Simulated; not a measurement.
The system is HgO.

```
Hg O
1.0
     3.24597    0.00000    0.00000
     0.00000    3.24597    0.00000
     0.00000    0.00000    3.24597
Hg O
1 1
Direct
  0.00000 0.00000 0.00000
  0.50000 0.50000 0.50000
```

The cell was built by a generator and needn't be a form met in nature.

- Program: an electronic-structure code
- Task: relaxation of cell and atoms
- Functional: HSE03
- Potentials or basis: built-in PAW
- Cutoff: 420 eV (not typed: the program's choice for these potentials)
- k mesh: 4 × 4 × 4
- Occupations: fermi-dirac, width 0.05 eV
- Spin: no spin polarisation

At the start: volume 17.10 Å³/atom.

Task: How do energy, volume and symmetry change on relaxing?

Result: It ends after 8 steps and the volume is 13.13 Å³/atom (-23.2 %); space group Pm-3m (No. 221, to 0.05 Å).

The path:
| step | energy change (eV) | largest force (eV/Å) | volume (Å³) |
| --- | --- | --- | --- |
| 1 | 0.0000 | 0.0000 | 34.20 |
| 2 | -0.4943 | 0.0000 | 29.44 |
| 3 | -0.6075 | 0.0000 | 25.14 |
| 4 | -0.6309 | 0.0000 | 26.39 |
| 5 | -0.6310 | 0.0000 | 26.34 |
| 6 | -0.6243 | 0.0000 | 26.34 |
| 7 | -0.6246 | 0.0000 | 26.27 |
| 8 | -0.6242 | 0.0000 | 26.27 |

Final structure:
```yaml
crystal:
  lattice:
    - [2.97257, 0.00000, 0.00000]
    - [0.00000, 2.97257, 0.00000]
    - [0.00000, 0.00000, 2.97257]
  atoms:
    - { symbol: Hg, position: [0.00000, 0.00000, 0.00000] }
    - { symbol: O, position: [0.50000, 0.50000, 0.50000] }
```

Caveat: the k mesh is coarse (spacing up to 0.48 Å⁻¹), so the values aren't converged, least of all with exact exchange; the volume moved by over 15 %; the plane-wave basis is chosen anew once the cell has moved, so the energies of steps on either side of that aren't comparable; the pressure holds a Pulay correction of +0.4 GPa for the finite cutoff; the PAW data sets come from PBE, with cores solved anew for the run's functional, which leaves a small shift of forces and pressure.

The HSE03 cell relaxation behind this (2 atoms in its input) took 45 s of wall time on one NVIDIA H100 GPU, with 2 threads of AMD EPYC 7R13 (Zen 3). The host was shared with other jobs. The program was a development build.
